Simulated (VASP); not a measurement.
# BeTe (Cmmm) in VASP: a series of runs

The runs below take BeTe through relaxation of cell and atoms, single point, with r2SCAN, PBE0.

All numbers are computed with VASP 6.6.1; they aren't measurements. Logs are shortened: lines on timing, memory, paths and dates and some standing lists are left out, and cuts for length are marked.

**1. Starting point**

The structure is orthorhombic, space group Cmmm (No. 65). Conventional cell: a = 3.574 Å, b = 9.595 Å, c = 3.569 Å, α = 90.00°, β = 90.00°, γ = 90.00°. Be (site symmetry mmm) has 4 Te at 2.53 Å as nearest neighbours. Te (site symmetry mmm) has 4 Be at 2.53 Å as nearest neighbours.

The cell was built by a generator and needn't be a form met in nature.

**2. Relaxation of cell and atoms, r2SCAN**

INCAR reads:

```
SYSTEM = BeTe
PREC = Accurate ; ENCUT = 600
EDIFF = 1E-7 ; ISMEAR = 0
SIGMA = 0.05 ; LREAL = .False.
LASPH = .True. ; NELM = 100
ALGO = Normal ; ISIF = 3
LWAVE = .False. ; LCHARG = .False.
METAGGA = R2SCAN ; LMIXTAU = .True.
IBRION = 2 ; NSW = 40
EDIFFG = -0.005
```

KPOINTS reads:

```
regular mesh
0
Gamma
  8 8 8
  0 0 0
```

POSCAR reads:

```
BeTe
1.0
    1.7870000000     -4.7974500000      0.0000000000
    1.7870000000      4.7974500000      0.0000000000
    0.0000000000      0.0000000000      3.5691500000
Be Te
1 1
Direct
    0.5000000000      0.5000000000      0.5000000000
    0.0000000000      0.0000000000      0.0000000000
```

Potentials or basis: VASP PAW PBE potentials, release 64 (Be, Te).

Run with:

```bash
> cat potpaw_PBE.64/Be/POTCAR potpaw_PBE.64/Te/POTCAR > POTCAR
> mpirun -np 1 vasp_std > vasp.out
```

OUTCAR:

```text
SYSTEM = BeTe
   PREC = Accurate
   ENCUT = 600
   EDIFF = 1E-7
   ISMEAR = 0
   LREAL = .False.
   LASPH = .True.
   NELM = 100
   ISIF = 3
   METAGGA = R2SCAN
   IBRION = 2
   NSW = 40
   EDIFFG = -0.005

 ion  position               nearest neighbor table
   1  0.500  0.500  0.500-   2 2.53   2 2.53   2 2.53   2 2.53
   2  0.000  0.000  0.000-   1 2.53   1 2.53   1 2.53   1 2.53

  LATTYP: Found a base centered orthorhombic cell.
 ALAT       =     3.5740000000
 B/A-ratio  =     2.6846390599
 C/A-ratio  =     0.9986429771

  Lattice vectors:

 A1 = (   1.7870000000,  -4.7974500000,   0.0000000000)
 A2 = (   1.7870000000,   4.7974500000,   0.0000000000)
 A3 = (   0.0000000000,   0.0000000000,   3.5691500000)

Analysis of symmetry for initial positions (statically):
=====================================================================
 Subroutine PRICEL returns:
 Original cell was already a primitive cell.

 Routine SETGRP: Setting up the symmetry group for a
 base centered orthorhombic supercell.

 Subroutine GETGRP returns: Found  8 space group operations
 (whereof  8 operations were pure point group operations)
 out of a pool of  8 trial point group operations.

The static configuration has the point symmetry D_2h.

Analysis of symmetry for dynamics (positions and initial velocities):
=====================================================================
 Subroutine PRICEL returns:
 Original cell was already a primitive cell.

 Routine SETGRP: Setting up the symmetry group for a
 base centered orthorhombic supercell.

 Subroutine GETGRP returns: Found  8 space group operations
 (whereof  8 operations were pure point group operations)
 out of a pool of  8 trial point group operations.

The dynamic configuration has the point symmetry D_2h.

 Subroutine INISYM returns: Found  8 space group operations
 (whereof  8 operations are pure point group operations),
 and found     1 'primitive' translations

----------------------------------------------------------------------------------------

                                     Primitive cell

  volume of cell :      61.1970

  direct lattice vectors                    reciprocal lattice vectors
     1.787000000 -4.797450000  0.000000000     0.279798545 -0.104222035  0.000000000
     1.787000000  4.797450000  0.000000000     0.279798545  0.104222035  0.000000000
     0.000000000  0.000000000  3.569150000     0.000000000  0.000000000  0.280178754

  length of vectors
     5.119462423  5.119462423  3.569150000     0.298579065  0.298579065  0.280178754

  position of ions in fractional coordinates (direct lattice)
     0.500000000  0.500000000  0.500000000
     0.000000000  0.000000000  0.000000000

  ion indices of the primitive-cell ions
   primitive index   ion index
                 1           1
                 2           2

----------------------------------------------------------------------------------------

 KPOINTS: regular mesh

Automatic generation of k-mesh.
 Grid dimensions read from file:
 generate k-points for:    8    8    8

 Generating k-lattice:

  Cartesian coordinates                     Fractional coordinates (reciprocal lattice)
     0.034974818 -0.013027754  0.000000000     0.125000000  0.000000000  0.000000000
     0.034974818  0.013027754  0.000000000     0.000000000  0.125000000  0.000000000
     0.000000000  0.000000000  0.035022344     0.000000000  0.000000000  0.125000000

  Length of vectors
     0.037322383  0.037322383  0.035022344

  Shift w.r.t. Gamma in fractional coordinates (k-lattice)
     0.000000000  0.000000000  0.000000000

 Subroutine IBZKPT returns following result:
 ===========================================

 Found    105 irreducible k-points:

 Following reciprocal coordinates:
            Coordinates               Weight
  0.000000  0.000000  0.000000      1.000000
  0.125000  0.000000  0.000000      4.000000
  0.250000  0.000000  0.000000      4.000000
  0.375000 -0.000000  0.000000      4.000000
  0.500000  0.000000  0.000000      2.000000
  0.125000  0.125000  0.000000      2.000000
[... 16 lines left out ...]
  0.125000  0.000000  0.125000      8.000000
  0.250000  0.000000  0.125000      8.000000
 [... further k-points ...]
   k-points           NKPTS =    105   k-points in BZ     NKDIM =    105   number of bands    NBANDS=      8
   number of dos      NEDOS =    301   number of ions     NIONS =      2
   total plane-waves  NPLWV =  52920
   dimension x,y,z NGX =    42 NGY =   42 NGZ =   30
   dimension x,y,z NGXF=    84 NGYF=   84 NGZF=   60
   ions per type =               1   1
   NGX,Y,Z   is equivalent  to a cutoff of  13.64, 13.64, 13.97 a.u.
   NGXF,Y,Z  is equivalent  to a cutoff of  27.28, 27.28, 27.95 a.u.
 SYSTEM =  BeTe
   PREC   = accura    normal or accurate (medium, high low for compatibility)
   ISTART =      0    job   : 0-new  1-cont  2-samecut
   ICHARG =      2    charge: 1-file 2-atom 10-const
   ISPIN  =      1    spin polarized calculation?
   LNONCOLLINEAR =      F non collinear calculations
   LSORBIT =      F    spin-orbit coupling
   LASPH  =      T    aspherical Exc in radial PAW
   ENCUT  =  600.0 eV  44.10 Ry    6.64 a.u.  10.22 10.22  7.13*2*pi/ulx,y,z
   NELM   =    100;   NELMIN=  2; NELMDL= -5     # of ELM steps
   EDIFF  = 0.1E-06   stopping-criterion for ELM
   LREAL  =      F    real-space projection
   EDIFFG = -.5E-02   stopping-criterion for IOM
   NSW    =     40    number of steps for IOM
   IBRION =      2    ionic relax: 0-MD 1-quasi-New 2-CG
   NFREE  =      1    steps in history (QN), initial steepest desc. (CG)
   ISIF   =      3    stress and relaxation
   ISYM   =      2    0-nonsym 1-usesym 2-fastsym
   POTIM  = 0.5000    time-step for ionic-motion
   TEBEG  =    0.0;   TEEND  =   0.0 temperature during run
   PSTRESS=    0.0 pullay stress
   NELECT =       8.0000    total number of electrons
   NUPDOWN=      -1.0000    fix difference up-down
   EMIN   =  10.00;   EMAX   =-10.00  energy-range for DOS
   EFERMI =   0.00;   METHOD = LEGACY
   ISMEAR =     0;   SIGMA  =   0.05  broadening in eV -4-tet -1-fermi 0-gaus
   EFERMI_NEDOS =   21; number of points for ismear=-14 and -15
   IALGO  =     38    algorithm
   IMIX   =      4    mixing-type and parameters
     AMIX     =   0.40;   BMIX     =  1.00
     AMIX_MAG =   1.60;   BMIX_MAG =  1.00
  volume/ion in A,a.u.               =      30.60       206.49
  Fermi-wavevector in a.u.,A,eV,Ry     =   0.830861  1.570099  9.392503  0.690330
  Thomas-Fermi vector in A             =   1.943650
   LORBIT       =      0    0 simple, 1 ext, 2 COOP (PROOUT), +10 PAW based schemes
   METAGGA = R2SCAN    functional components
   LHFCALC =     F    Hartree Fock is set to
   AEXX    =    0.0000 exact exchange contribution
   IVDW    =     0    specifies the selected vdW correction
   LEPSILON=     F    determine dielectric tensor
   LRPA    =     F    only Hartree local field effects (RPA)
 conjugate gradient relaxation of ions
 non-spin polarized calculation
 Gauss-broadening in eV      SIGMA  =   0.05
  energy-cutoff  :      600.00
  volume of cell :       61.20
 maximum number of plane-waves:      2061
 NGX is ok and might be reduce to    42
   NGX = 21   NGY = 21   NGZ = 15

--------------------------------------- Ionic step        1  -------------------------------------------

 number of electron       8.0000000 magnetization

 Free energy of the ion-electron system (eV)
  ---------------------------------------------------
  ext. energy  EPLUGINS =         0.00000000
  ---------------------------------------------------
  free energy    TOTEN  =       -29.03682198 eV

  energy without entropy =      -29.03551723  energy(sigma->0) =      -29.03616960

------------------------ aborting loop because EDIFF is reached ----------------------------------------

  FORCE on cell =-STRESS in cart. coord.  units (eV):
  Direction    XX          YY          ZZ          XY          YZ          ZX
  --------------------------------------------------------------------------------------
  -------------------------------------------------------------------------------------
  Total        0.0157782     -0.1942891      0.0397206     -0.0000000      0.0000000      0.0000000
  in kB        0.4130846     -5.0866177      1.0399127     -0.0000000      0.0000000      0.0000000
  external PRESSURE =      -1.2112068 kB  Pullay stress =       0.0000000 kB
[... 89 lines left out ...]
  FREE ENERGIE OF THE ION-ELECTRON SYSTEM (eV)
  ---------------------------------------------------
  free  energy   TOTEN  =       -29.0399614248 eV

  energy  without entropy=      -29.0387065766  energy(sigma->0) =      -29.03933400

[... ionic steps 4 to 10 ...]

--------------------------------------- Ionic step       11  -------------------------------------------

 number of electron       8.0000000 magnetization

------------------------ aborting loop because EDIFF is reached ----------------------------------------

  FORCE on cell =-STRESS in cart. coord.  units (eV):
  Direction    XX          YY          ZZ          XY          YZ          ZX
  --------------------------------------------------------------------------------------
  -------------------------------------------------------------------------------------
  Total       -0.0481087      0.0232944     -0.2441146      0.0000000      0.0000000      0.0000000
  in kB       -1.4001088      0.6779366     -7.1044769      0.0000000      0.0000000      0.0000000
  external PRESSURE =      -2.6088830 kB  Pullay stress =       0.0000000 kB
[... 57 lines left out ...]
  energy  without entropy=      -29.0488493721  energy(sigma->0) =      -29.04935379

--------------------------------------- Ionic step       13  -------------------------------------------

 number of electron       8.0000000 magnetization

 Free energy of the ion-electron system (eV)
  ---------------------------------------------------
  ext. energy  EPLUGINS =         0.00000000
  ---------------------------------------------------
  free energy    TOTEN  =       -29.04987648 eV

  energy without entropy =      -29.04887006  energy(sigma->0) =      -29.04937327

 E-fermi :   3.3464     XC(G=0):  -8.5082

 val. band max:        3.3360712030   @ k =   0.3750   0.2500   0.3750
 cond. band min:       3.3599371452   @ k =   0.5000   0.1250   0.3750
 fundamental gap:      0.0238659422
 Fermi energy:         3.3463932310

 k-point     1 :       0.0000    0.0000    0.0000
  band No.  band energies     occupation
      1      -9.4238      2.00000
      2       1.2081      2.00000
      3       1.8908      2.00000
      4       1.9876      2.00000
      5       5.8484      0.00000
      6       7.4553      0.00000
      7       8.8255      0.00000
      8       9.7684      0.00000
[... 243 lines left out ...]
 k-point    24 :       0.2500    0.0000    0.1250
  band No.  band energies     occupation
      1      -8.7282      2.00000
      2      -0.7745      2.00000
      3       1.4684      2.00000
      4       1.6298      2.00000
      5       6.9795      0.00000
      6       8.0016      0.00000
      7       8.5073      0.00000
      8       9.3418      0.00000

 [... further k-points ...]

------------------------ aborting loop because EDIFF is reached ----------------------------------------

  FORCE on cell =-STRESS in cart. coord.  units (eV):
  Direction    XX          YY          ZZ          XY          YZ          ZX
  --------------------------------------------------------------------------------------
  -------------------------------------------------------------------------------------
  Total        0.0090893      0.0009118     -0.0001335     -0.0000000      0.0000000      0.0000000
  in kB        0.2642053      0.0265030     -0.0038817     -0.0000000      0.0000000      0.0000000
  external PRESSURE =       0.0956089 kB  Pullay stress =       0.0000000 kB
[... 17 lines left out ...]
  FREE ENERGIE OF THE ION-ELECTRON SYSTEM (eV)
  ---------------------------------------------------
  free  energy   TOTEN  =       -29.0498764777 eV

  energy  without entropy=      -29.0488700594  energy(sigma->0) =      -29.04937327

 reached required accuracy - stopping structural energy minimisation
```

It took 45 min on 1 thread of AMD EPYC 7R13 (Zen 3), shared host; peak memory 0.27 GiB.

What came out:

| Property | Result |
| --- | --- |
| Free energy | -29.0499 eV |
| Relaxed volume | 27.56 Å³/atom |
| Relaxed cell | a = 4.675 Å, b = 4.675 Å, c = 3.568 Å, α = 90.00°, β = 90.00°, γ = 135.02° |
| Space group after relaxing (to 0.05 Å) | Cmmm (No. 65) |
| Energy gained by relaxing | 6.5 meV/atom |
| Ionic steps | 13 |
| Pressure after relaxing | 0.0 GPa |
| Band gap on the k mesh | none (metal or under the smearing width) |

The path:
```csv
step,energy change (eV),largest force (eV/Å),pressure (GPa),volume (Å³)
1,0.0000,0.0000,-0.12,61.20
2,-0.0009,0.0000,-0.20,60.99
3,-0.0031,0.0000,-0.44,60.37
4,-0.0051,0.0000,-0.91,59.11
5,-0.0053,0.0000,-0.90,59.04
6,-0.0060,0.0000,-0.88,58.82
7,-0.0071,0.0000,-0.83,58.38
8,-0.0092,0.0000,-0.74,57.50
9,-0.0116,0.0000,-0.51,55.74
10,-0.0118,0.0000,-0.40,55.01
11,-0.0125,0.0000,-0.26,55.05
12,-0.0130,0.0000,-0.04,55.11
13,-0.0131,0.0000,0.01,55.12
```

Final structure:
```
CELL_PARAMETERS angstrom
1.78809 -4.31930 0.00000
1.78809 4.31930 0.00000
0.00000 0.00000 3.56833
ATOMIC_POSITIONS crystal
Be 0.50000 0.50000 0.50000
Te 0.00000 0.00000 0.00000
```

Levels at points of the mesh, in eV from the Fermi level:
```csv
k point,band 1,band 2,band 3,band 4,band 5,band 6,band 7,band 8
"(0.00, 0.00, 0.00)",-12.77,-2.14,-1.46,-1.36,2.50,4.11,5.48,6.42
"(0.50, 0.00, 0.00)",-11.42,-6.40,-1.40,0.89,1.66,3.45,4.78,6.87
"(0.50, 0.50, 0.00)",-12.57,-3.98,-1.50,-1.32,2.85,5.48,6.29,10.42
"(0.00, 0.00, 0.50)",-11.49,-6.53,-0.50,0.95,3.03,3.49,4.85,6.18
"(0.50, 0.00, 0.50)",-9.94,-5.22,-5.20,-1.07,-0.22,3.57,5.82,5.98
"(0.50, 0.50, 0.50)",-11.32,-6.26,-2.10,0.80,0.82,3.34,4.63,6.96
```

Caveat: the PAW data sets were made with another functional, which shifts forces and pressure a little.

**3. Single point, PBE0 (supercell [3, 3, 3], atoms moved at random, drawn with an rms of 0.05 Å)**

POSCAR reads:

```
BeTe
1.0
    5.3610000000    -14.3923500000      0.0000000000
    5.3610000000     14.3923500000      0.0000000000
    0.0000000000      0.0000000000     10.7074500000
Be Te
27 27
Direct
    0.1667770000      0.1684900000      0.1675920000
    0.1620770000      0.1639640000      0.5012510000
    0.1645590000      0.1657700000      0.8343550000
    0.1674600000      0.5008530000      0.1681980000
    0.1647760000      0.4977700000      0.4986490000
    0.1683010000      0.5017170000      0.8325140000
    0.1647470000      0.8308780000      0.1666890000
    0.1645470000      0.8339110000      0.5028210000
    0.1610500000      0.8237790000      0.8328440000
    0.4985960000      0.1657080000      0.1672760000
    0.5070850000      0.1714330000      0.4989420000
    0.5050420000      0.1730560000      0.8351910000
    0.5002790000      0.4968440000      0.1671360000
    0.5015840000      0.4990260000      0.4980860000
    0.5007830000      0.4988140000      0.8330580000
    0.5002300000      0.8336380000      0.1652480000
    0.5007330000      0.8359230000      0.5008990000
    0.4969480000      0.8318060000      0.8319280000
    0.8369100000      0.1680100000      0.1692290000
    0.8345790000      0.1653090000      0.4991210000
    0.8332000000      0.1671020000      0.8305810000
    0.8300270000      0.4971100000      0.1653590000
    0.8332010000      0.5014510000      0.4953800000
    0.8327690000      0.5019880000      0.8325000000
    0.8302810000      0.8318490000      0.1673770000
    0.8362000000      0.8354800000      0.4958480000
    0.8334900000      0.8325610000      0.8355060000
    0.0022410000     -0.0011580000     -0.0033490000
    0.0017640000      0.0031810000      0.3315400000
   -0.0004670000      0.0004610000      0.6679790000
    0.0021840000      0.3360520000     -0.0002660000
   -0.0018250000      0.3337090000      0.3270270000
   -0.0004220000      0.3329800000      0.6626730000
    0.0016100000      0.6669190000      0.0024160000
   -0.0010490000      0.6670130000      0.3367480000
    0.0019840000      0.6668250000      0.6624240000
    0.3383550000      0.0047900000     -0.0019290000
    0.3339360000      0.0002040000      0.3357210000
    0.3334140000      0.0001090000      0.6646650000
    0.3357250000      0.3335700000      0.0018660000
    0.3391860000      0.3360080000      0.3264230000
    0.3324040000      0.3377150000      0.6638620000
    0.3292200000      0.6637810000     -0.0023560000
    0.3322800000      0.6648880000      0.3348240000
    0.3319100000      0.6658220000      0.6661720000
    0.6646370000     -0.0026970000     -0.0026630000
    0.6678560000     -0.0011530000      0.3302710000
    0.6707990000      0.0040210000      0.6665160000
    0.6685370000      0.3343260000     -0.0006400000
    0.6675620000      0.3348170000      0.3300850000
    0.6696140000      0.3350500000      0.6637080000
    0.6645540000      0.6637400000      0.0045590000
    0.6632110000      0.6635440000      0.3273440000
    0.6657250000      0.6676000000      0.6660040000
```

INCAR.step1 reads:

```
SYSTEM = BeTe
PREC = Accurate
ENCUT = 520
EDIFF = 1E-5
ISMEAR = 0
SIGMA = 0.05
LREAL = Auto
LASPH = .TRUE.
NELM = 80
ALGO = Normal
ISIF = 2
LWAVE = .TRUE.
LCHARG = .FALSE.
NBANDS = 141
NSIM = 8
GGA = PE
LUSENCCL = .FALSE.
```

INCAR.step2 reads:

```
SYSTEM = BeTe
PREC = Accurate
ENCUT = 520
EDIFF = 1E-5
ISMEAR = 0
SIGMA = 0.05
LREAL = Auto
LASPH = .TRUE.
NELM = 80
ALGO = Normal
ISIF = 2
LWAVE = .FALSE.
LCHARG = .FALSE.
GGA = PE
LHFCALC = .TRUE.
AEXX = 0.25
PRECFOCK = Fast
NBANDS = 141
NSIM = 8
ISTART = 1
LUSENCCL = .FALSE.
```

KPOINTS reads:

```
regular mesh
0
G
  1 1 1
  0 0 0
```

Potentials or basis: VASP PAW PBE potentials, release 64 (Be, Te).

Run with:

```bash
> cat potpaw_PBE.64/Be/POTCAR potpaw_PBE.64/Te/POTCAR > POTCAR
> cp INCAR.step1 INCAR
> mpirun -np 1 vasp_gam > vasp.out
> cp INCAR.step2 INCAR
> mpirun -np 1 vasp_gam > vasp.out
```

Wall time 2.2 min (1 × NVIDIA H100 80GB with 1 thread of AMD EPYC 7R13 (Zen 3), shared host); peak memory 2.6 GiB.

The run converged, but some of its settings lie outside the range that counts as converged, so its numbers aren't taken as properties of the crystal.

Results:

```
Free energy            : -198.1030 eV
Pressure               : -0.4 GPa
Largest force          : 0.866 eV/Å
Band gap on the k mesh : 1.79 eV
```

Caveat: the k mesh is coarse (spacing up to 0.63 Å⁻¹), so the values aren't converged, least of all with exact exchange; the PAW data sets were made with another functional, which shifts forces and pressure a little; spin-orbit coupling is left out, which moves the levels of the heavy elements; an odd mesh through Γ misses points on the zone boundary, where band edges often lie.

**4. For comparison**

An earlier run on the cell as given: functional PBE; potentials or basis VASP PAW PBE potentials, release 64 (Be, Te); cutoff 520 eV; k mesh 8 × 8 × 8; occupations fermi-dirac, width 0.05 eV; no spin polarisation.

* Pressure: 0.1 GPa
* Band gap on the k mesh: none (metal or under the smearing width)
